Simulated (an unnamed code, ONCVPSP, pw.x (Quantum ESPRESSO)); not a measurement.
## What a changed setting does to a pw.x run (fcc Sc)

Potential: optimised norm-conserving Vanderbilt (ONCV), ONCVPSP 4.0.1, LDA (Perdew-Wang 92); core [Ne], reference 3s2 3p6 3d1 4s0.5; waves: 3s+4s: rc 2.00 bohr, ncon 3, nbas 7, qcut 4.6 1/bohr, 2 projectors; 3p: rc 1.70 bohr, ncon 4, nbas 7, qcut 7.7 1/bohr, 2 projectors, debl 2.6 Ha; 3d: rc 1.60 bohr, ncon 4, nbas 9, qcut 9.1 1/bohr, 2 projectors, debl 1 Ha; local part: polynomial inside 1.40 bohr (lpopt 5, dvloc0 0 Ha); core correction: Teter function, fcfact 4, rcfact 1.4.

The reference run (k-mesh 13³, cutoffs 85/340 Ry, Fermi–Dirac 0.01 Ry, mixing_beta 0.4, conv_thr 1e-9, no spin) gives 0.05 GPa at 22.555 Å³/atom, where all-electron LAPW gives 0.00 GPa. This run, with its own iteration cap, changes ecutrho/ecutwfc to 1.2, a wrong or extreme entry chosen on purpose.

```
&control
  calculation='scf', prefix='x', pseudo_dir='./', outdir='./tmp', tstress=.true., disk_io='none'
/
&system
  ibrav=0, nat=1, ntyp=1, ecutwfc=85, ecutrho=102, nbnd=13,
  occupations='smearing', smearing='fd', degauss=0.01
/
&electrons
  conv_thr=1e-09, mixing_beta=0.4, electron_maxstep=70
/
ATOMIC_SPECIES
Sc 1.0 Sc.UPF
CELL_PARAMETERS angstrom
  0.00000000 2.24252665 2.24252665
  2.24252665 0.00000000 2.24252665
  2.24252665 2.24252665 0.00000000
ATOMIC_POSITIONS crystal
Sc 0.0000 0.0000 0.0000
K_POINTS automatic
13 13 13 0 0 0
```

```bash
pw.x < Sc.scf.in > Sc.scf.out
```

**Question.** How does the run end?

**Answer.** It converges in 10 iterations; the free energy moves by -6.2 meV/atom and the pressure by +0.39 GPa. Below 4 the density is truncated and F is no longer variational, so a small shift in one case is no licence.

```
Message from routine set_cutoff:
     ecutrho < 4*ecutwfc, are you sure?
     Message from routine setup:
     using ibrav=0 with symmetry is DISCOURAGED, use correct ibrav instead
     lattice parameter (alat)  =       5.9931  a.u.
     unit-cell volume          =     152.2087 (a.u.)^3
     number of electrons       =        11.00
     number of Kohn-Sham states=           13
     kinetic-energy cutoff     =      85.0000  Ry
     charge density cutoff     =     102.0000  Ry
     scf convergence threshold =      1.0E-09
     Exchange-correlation= SLA  PW   NOGX NOGC
     number of k points=    84  Fermi-Dirac smearing, width (Ry)=  0.0100
     Message from routine gk_sort:
     unexpected exit from do-loop
     Message from routine gk_sort:
     unexpected exit from do-loop
     Message from routine gk_sort:
     unexpected exit from do-loop
     Message from routine gk_sort:
     unexpected exit from do-loop
     Message from routine gk_sort:
     unexpected exit from do-loop
     Message from routine gk_sort:
     unexpected exit from do-loop
     [... 1 repeated lines left out ...]
     unexpected exit from do-loop
     [... 1 repeated lines left out ...]
     unexpected exit from do-loop
     [... 1 repeated lines left out ...]
     unexpected exit from do-loop
     iteration #  1     ecut=    85.00 Ry     beta= 0.40
     total energy              =     -97.87751749 Ry
     estimated scf accuracy    <       2.57475399 Ry
     iteration #  2     ecut=    85.00 Ry     beta= 0.40
     total energy              =     -98.01166285 Ry
     estimated scf accuracy    <       0.22086195 Ry
     iteration #  3     ecut=    85.00 Ry     beta= 0.40
     total energy              =     -98.06890506 Ry
     estimated scf accuracy    <       0.00832834 Ry
     iteration #  4     ecut=    85.00 Ry     beta= 0.40
     total energy              =     -98.07067226 Ry
     estimated scf accuracy    <       0.00341054 Ry
     iteration #  5     ecut=    85.00 Ry     beta= 0.40
     total energy              =     -98.07141412 Ry
     estimated scf accuracy    <       0.00004284 Ry
     iteration #  6     ecut=    85.00 Ry     beta= 0.40
     total energy              =     -98.07139155 Ry
     estimated scf accuracy    <       0.00004563 Ry
     iteration #  7     ecut=    85.00 Ry     beta= 0.40
     total energy              =     -98.07140005 Ry
     estimated scf accuracy    <       0.00000017 Ry
     iteration #  8     ecut=    85.00 Ry     beta= 0.40
     total energy              =     -98.07139990 Ry
     estimated scf accuracy    <       0.00000026 Ry
     iteration #  9     ecut=    85.00 Ry     beta= 0.40
     total energy              =     -98.07139998 Ry
     estimated scf accuracy    <       0.00000005 Ry
     iteration # 10     ecut=    85.00 Ry     beta= 0.40
     the Fermi energy is     9.9990 ev
!    total energy              =     -98.07139999 Ry
     estimated scf accuracy    <          4.0E-10 Ry
     smearing contrib. (-TS)   =      -0.00754039 Ry
     The total energy is F=E-TS. E is the sum of the following terms:
     one-electron contribution =     -36.57706896 Ry
     hartree contribution      =      20.92006943 Ry
     xc contribution           =     -16.95150691 Ry
     ewald contribution        =     -65.45535316 Ry
     convergence has been achieved in  10 iterations
          total   stress  (Ry/bohr**3)                   (kbar)     P=        4.43
     Message from routine punch:
     Nothing written, as per user request (disk_io='none')
```

The run took about 12 s on one core of a shared server CPU.

The version of Quantum ESPRESSO was 7.5.
